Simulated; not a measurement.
Relaxed free-standing sheet of NbTeS (a trial structure of the 1H type):

```
Nb S Te
1.0
     3.48773    0.00000    0.00000
    -1.74387    3.02046    0.00000
     0.00000    0.00000   32.00000
Nb S Te
1 1 1
Direct
  0.00000 0.00000 0.50570
  0.33333 0.66667 0.54993
  0.33333 0.66667 0.44437
```

Theory: DFT PBE+D3(BJ), scalar-relativistic, plane waves, PAW. Settings: cutoff 420 eV, Γ-centred mesh 15×15×1 on the computed 3-atom cell, Gaussian smearing of 0.10 eV; no spin polarisation. No periodic images along c.

For the sheet, the band gap on the sampled k points is none (metal), the work function is 5.54 eV (top face), 4.89 eV (bottom face) and the bader charges (e) is Nb1 1.36, S2 -0.88, Te3 -0.49.

Path Γ–M–K–Γ, 16 steps a segment, one row in 2; levels in eV from the Fermi level, bands counted among those of the PAW valence electrons:

```tsv
k (1/Å)	point	band 15	band 16	band 17	band 18	band 19	band 20
0.000	Γ	-2.06	-0.42	-0.42	0.85	2.87	2.87
0.130		-2.00	-0.53	-0.47	0.80	2.81	2.94
0.260		-1.97	-0.84	-0.58	0.63	2.48	2.90
0.390		-2.12	-1.23	-0.67	0.33	2.07	2.75
0.520		-2.63	-1.47	-0.69	-0.03	1.91	2.53
0.650		-2.80	-1.56	-0.64	-0.28	1.96	2.38
0.780		-2.88	-1.59	-0.57	-0.36	2.12	2.33
0.910		-2.94	-1.58	-0.51	-0.31	2.32	2.34
1.040	M	-2.96	-1.57	-0.49	-0.27	2.36	2.43
1.115		-2.96	-1.57	-0.72	-0.13	2.31	2.49
1.190		-2.98	-1.56	-1.12	-0.01	2.23	2.60
1.265		-3.00	-1.58	-1.55	0.06	2.14	2.71
1.340		-3.01	-2.06	-1.55	0.10	2.02	2.80
1.415		-3.02	-2.51	-1.56	0.12	1.89	2.87
1.490		-3.11	-2.81	-1.59	0.15	1.77	2.90
1.565		-3.26	-2.85	-1.61	0.19	1.67	2.90
1.641	K	-3.29	-2.85	-1.63	0.20	1.64	2.91
1.791		-3.19	-2.87	-1.56	0.11	1.78	2.83
1.941		-2.97	-2.54	-1.43	-0.04	1.94	2.61
2.091		-2.90	-1.92	-1.32	-0.08	1.82	2.47
2.241		-2.66	-1.56	-1.10	0.02	1.76	2.41
2.391		-2.16	-1.43	-0.77	0.25	1.93	2.59
2.541		-1.96	-0.99	-0.61	0.57	2.35	2.82
2.692		-1.99	-0.57	-0.48	0.79	2.79	2.93
2.842	Γ	-2.06	-0.42	-0.42	0.85	2.87	2.87
```

Spin-orbit coupling is left out, which matters for the bands of heavy elements. Spin polarisation was left out, and a magnetic state may lie lower.

Cost: the PBE+D3(BJ) single point behind this (3 atoms in its input) took 1.8 min (wall time) on one thread (processor not recorded). The program was a development build.
